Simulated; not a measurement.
Input

```yaml
crystal:
  lattice:
    - [-2.5329523292, 2.3440802041, 1.3974465396]
    - [2.3440802041, -2.5329523292, 1.3974465396]
    - [2.9739746874, 2.9739746874, -1.7433661827]
  atoms:
    - { symbol: Ga, position: [0.9895002064, 0.0104997936, 1.0] }
    - { symbol: Ga, position: [0.7604997936, 0.2395002064, 0.5] }
hamiltonian:
  xc: pbe
  pseudopotentials:
    kind: paw_fr
    paw:
      Ga: "pseudopotentials/Ga.paw"
basis:
  ecutwfc: 420
  fft_grid_basis: typed
kpoints:
  mp_grid: { grid: [13, 13, 8], shift: [0, 0, 0] }
magnetization:
  noncollinear: true
  spin_orbit: true
scf:
  occupations: { method: fermi_dirac, width: 0.1 }
output:
  write_density: true
  write_potential: true
  elf: true
  volumetric_format: npy
```

and its output:

```
Engine: dft, x86_64-unknown-linux-gnu
Pseudopotentials: kind: paw_fr
Pseudopotential: Ga, paw_fr, valence charge 13, recommended cutoff 420 eV (normal) 
Functional definition: PBE
  parameter kappa = 0.804
  parameter beta = 0.06672455060314922
  exchange = pbe_x(kappa = kappa, mu = beta*pi^2/3)
  correlation = pbe_c(beta = beta)
non-collinear run that drives no moment, with spin-orbit: no starting moment large enough to seed its density (crystal.atoms[].spin), no starting occupations that ask for one, no magnetisation constraint and no magnetic field, so the semilocal B_xc is pinned to zero
Crystal: 2 atoms, lattice volume = 38.932 Å³
Basis set: ecut = 420 eV, 765 PW (Γ)
Bands: 34, of which v1, the nominal top of the filled ones, is band 26 counted from 1 (25 counted from 0)
Symmetry: 4 space group operations + 4 with time reversal
Magnetic group: BNS 15.86 (UNI 93), of the structure as read, at distance tolerance 3.4e-5 Å
k-points: 371 of 1352
Projection manifold: j_resolved (fully-relativistic pseudo-atomic orbitals)
Non-local potential: Ga, projectors of the file, l = 0: 2, l = 1: 4, l = 2: 6, l = 3: 2
PAW form: soft (Blöchl's): semilocal exchange-correlation on the pseudo side does not see the compensation charge
PAW one-centre angular grid: Ga, 590 points (default); XC on 64 Gauss nodes
Initial density: superposition of atomic densities (chi_scale 0.1, normalization cell)
Initial wavefunctions: pseudopotential atomic-orbital guess
Functional: x = pbe(κ = 0.804, μ = 0.2195149727645171), c = pbe(β = 0.06672455060314922)
SCF iter   1: F=—  HF=-7566.184932 eV  |F-HF|=—  |Δ(HF+E_count)|=         —  Δρ=2.02e-2  dr2=1.42e-1  dr2_m=0.00e0 (ungated)  ethr=3.10e-3  |M|=0.00e0 ∫|m|=0.00e0 μB  |m|>n=0.0e0 m-floor=0.0e0 τ_xc=0.0e0  β_m=0.30  ⟨swp⟩=6.2  Hψ=29064  notcnv=0  defer=110
spin=Noncollinear: Kerker preconditioning applied to the charge; magnetization (m_x, m_y, m_z) channels mix plain (no charge-response kernel on spin).
SCF iter   2: F=—  HF=-7566.156656 eV  |F-HF|=—  |Δ(HF+E_count)|=   2.83e-2  Δρ=1.58e-2  dr2=8.29e-2  dr2_m=0.00e0 (ungated)  ethr=5.45e-4  |M|=0.00e0 ∫|m|=0.00e0 μB  |m|>n=0.0e0 m-floor=0.0e0 τ_xc=0.0e0  β_m=0.62  ⟨swp⟩=2.0  Hψ=8486  notcnv=0  defer=504
SCF iter   3: F=—  HF=-7566.138424 eV  |F-HF|=—  |Δ(HF+E_count)|=   1.82e-2  Δρ=4.67e-3  dr2=7.13e-3  dr2_m=0.00e0 (ungated)  ethr=3.19e-4  |M|=0.00e0 ∫|m|=0.00e0 μB  |m|>n=0.0e0 m-floor=0.0e0 τ_xc=0.0e0  β_m=0.65  ⟨swp⟩=3.0  Hψ=11862  notcnv=0  defer=504
SCF iter   4: F=—  HF=-7566.138351 eV  |F-HF|=—  |Δ(HF+E_count)|=   7.29e-5  Δρ=1.21e-3  dr2=2.70e-4  dr2_m=0.00e0 (ungated)  ethr=2.74e-5  |M|=0.00e0 ∫|m|=0.00e0 μB  |m|>n=0.0e0 m-floor=0.0e0 τ_xc=0.0e0  β_m=0.82  ⟨swp⟩=2.1  Hψ=10965  notcnv=0  defer=520
SCF iter   5: F=—  HF=-7566.138548 eV  |F-HF|=—  |Δ(HF+E_count)|=   1.97e-4  Δρ=1.33e-4  dr2=4.53e-6  dr2_m=0.00e0 (ungated)  ethr=1.04e-6  |M|=0.00e0 ∫|m|=0.00e0 μB  |m|>n=0.0e0 m-floor=0.0e0 τ_xc=0.0e0  β_m=0.85  ⟨swp⟩=3.0  Hψ=10921  notcnv=0  defer=520
SCF iter   6: F=—  HF=-7566.138551 eV  |F-HF|=—  |Δ(HF+E_count)|=   3.43e-6  Δρ=7.07e-5  dr2=1.27e-6  dr2_m=0.00e0 (ungated)  ethr=1.74e-8  |M|=0.00e0 ∫|m|=0.00e0 μB  |m|>n=0.0e0 m-floor=0.0e0 τ_xc=0.0e0  β_m=0.92  ⟨swp⟩=2.0  Hψ=10875  notcnv=0  defer=520
SCF iter   7: F=—  HF=-7566.138552 eV  |F-HF|=—  |Δ(HF+E_count)|=   4.18e-7  Δρ=2.77e-5  dr2=1.95e-7  dr2_m=0.00e0 (ungated)  ethr=4.89e-9  |M|=0.00e0 ∫|m|=0.00e0 μB  |m|>n=0.0e0 m-floor=0.0e0 τ_xc=0.0e0  β_m=0.96  ⟨swp⟩=2.0  Hψ=10868  notcnv=0  defer=520
SCF iter   8: F=-7566.138552 eV  HF=-7566.138552 eV  |F-HF|=1.32e-8  |Δ(HF+E_count)|=   2.50e-8  Δρ=7.89e-6  dr2=1.88e-8  dr2_m=0.00e0 (ungated)  ethr=3.85e-10  |M|=0.00e0 ∫|m|=0.00e0 μB  |m|>n=0.0e0 m-floor=0.0e0 τ_xc=0.0e0  ⟨swp⟩=5.1  Hψ=17181  notcnv=0
SCF 1 converged in 8 iterations: F = -7566.138552 eV  dr2 = 1.88e-8
SCF converged after 8 iterations
Magnetization: |M| = 0.0000 μB,  M = (+0.0000, +0.0000, +0.0000) μB
Absolute magnetization: 0.0000 μB (∫|m|)
  site 0: m = (+0.0000, +0.0000, +0.0000) μB, |m| = 0.0000 μB  (R = 1.14 Å)
  site 1: m = (+0.0000, +0.0000, +0.0000) μB, |m| = 0.0000 μB  (R = 1.14 Å)
Free energy (F): -7566.138552 eV
Harris-Foulkes:  -7566.138552 eV  (|F-HF|=1.32e-8)
Internal energy: -7566.112119 eV  (E = F + TS)
E sigma→0 (E₀):  -7566.125335 eV
Entropy (-TS):   -0.026433 eV (-13.217 meV/atom)
Fermi energy:    9.202540 eV
--- Per-component energies (eV) ---
  E_band       = -82.768195
  E_kinetic    = 229.261830
  E_local      = -3653.446972  (includes V_loc(G=0)·N_el)
  E_nonlocal   = 844.441913
  E_hartree    = 1712.259416
  E_xc         = -138.665215
  E_vxc        = -116.149316  (∫ρ·V_xc dr)
  E_paw        = -3971.469032  (= ΣΔE_a)
  E_vpaw       = -811.403137  (= ΣTr[D̂ρ^β])
  E_aug_tail   = -0.000208  (compensation charges beyond the density's cutoff)
  E_ewald      = -2588.493850
  E_smearing   = -0.026433  (= −TS)
  E_closure    = 0.000000  (closes the sum)
  Σ components = -7566.138552   (vs F -7566.138552, Δ=0.00e0)
--- Band table (eV; the first three rows and the last of 371) ---
  k-point 0: bands = ["-5.9591", "-5.9591", "-5.9243", "-5.9243", "-5.9207", "-5.9207", "-5.8929", "-5.8929", "-5.4520", "-5.4520", "-5.4414", "-5.4414", "-5.4369", "-5.4369", "-5.3827", "-5.3827", "-5.3013", "-5.3013", "-5.2228", "-5.2228", "-1.6041", "-1.6041", "7.5328", "7.5328", "7.7409", "7.7409", "10.4156", "10.4156", "14.1815", "14.1815", "18.8503", "18.8503", "19.5456", "19.5456"]
  k-point 1: bands = ["-5.9556", "-5.9556", "-5.9260", "-5.9260", "-5.9162", "-5.9162", "-5.8858", "-5.8858", "-5.4613", "-5.4613", "-5.4471", "-5.4471", "-5.4307", "-5.4307", "-5.3740", "-5.3740", "-5.3024", "-5.3024", "-5.2326", "-5.2326", "-1.4580", "-1.4580", "5.5572", "5.5572", "9.8091", "9.8091", "10.5850", "10.5850", "14.4793", "14.4793", "17.7620", "17.7620", "18.7366", "18.7366"]
  k-point 2: bands = ["-5.9478", "-5.9478", "-5.9290", "-5.9290", "-5.9039", "-5.9039", "-5.8697", "-5.8697", "-5.4771", "-5.4771", "-5.4541", "-5.4541", "-5.4222", "-5.4222", "-5.3614", "-5.3614", "-5.3047", "-5.3047", "-5.2564", "-5.2564", "-1.0178", "-1.0178", "3.6921", "3.6921", "11.0724", "11.0724", "11.7902", "11.7902", "15.4420", "15.4420", "16.1966", "16.1966", "17.2949", "17.2949"]
  k-point 370: bands = ["-5.9324", "-5.9324", "-5.9314", "-5.9314", "-5.8663", "-5.8663", "-5.8658", "-5.8658", "-5.4543", "-5.4543", "-5.4477", "-5.4477", "-5.4109", "-5.4109", "-5.4070", "-5.4070", "-5.3126", "-5.3126", "-5.3105", "-5.3105", "3.1261", "3.1261", "3.1267", "3.1267", "5.2657", "5.2657", "5.2667", "5.2667", "18.3250", "18.3250", "18.3306", "18.3306", "21.0317", "21.0317"]
```

Launched by

```sh
dft run input.yaml --threads 1 --pin off --max-ram 3584MiB --backend cpu --events-out ev --progress --plain --runs-dir out
```

On 1 thread of Intel(R) Xeon(R) Platinum 8259CL CPU @ 2.50GHz (Skylake/Cascade Lake) (shared host) this took about 120 s of wall time and 110 s of CPU time.
